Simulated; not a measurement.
# Structure optimisation: scandium, beta-Sn type

The calculation used an electronic-structure code, DFT, LDA (PW92), plane waves (420 eV) with PAW, scalar-relativistic. (PAW data from PBE, frozen cores regenerated.)

k-point mesh 11×11×8, Fermi-Dirac smearing 0.1 eV, no spin polarisation. Cell and atoms relax.

Starting structure:

```yaml
crystal:
  lattice:
    - [-2.8861208363, 2.8861208363, 1.5758219766]
    - [2.8861208363, -2.8861208363, 1.5758219766]
    - [2.8861208363, 2.8861208363, -1.5758219766]
  atoms:
    - { symbol: Sc, position: [0.0, 0.0, 0.0] }
    - { symbol: Sc, position: [0.75, 0.25, 0.5] }
hamiltonian:
  xc: lda
  pseudopotentials:
    kind: paw
    paw:
      Sc: "pseudopotentials/Sc.paw"
basis:
  ecutwfc: 420
  fft_grid_basis: typed
kpoints:
  mp_grid: { grid: [11, 11, 8], shift: [0, 0, 0] }
magnetization:
  spin_polarized: false
scf:
  occupations: { method: fermi_dirac, width: 0.1 }
relax:
  max_steps: 60
  f_tol: 0.01
  cell: {}
```

Question: What cell does the relaxation end in?

Answer: Fddd with a = 3.045 Å, b = 5.694 Å, c = 10.359 Å; 22.45 Å³ per atom against 26.25 at the start (-14.5 %).

The cell has left the beta-Sn structure type; it ends in Fddd.

Question: How much energy does the relaxation gain?

Answer: 370.2 meV per atom.

The k-point mesh keeps fewer symmetry operations than the starting structure has, so the cell can leave it.

Timing: the run behind this (2 atoms in its input) needed 1.8 min of wall time on 2 threads (processor not recorded). The program was a development build.
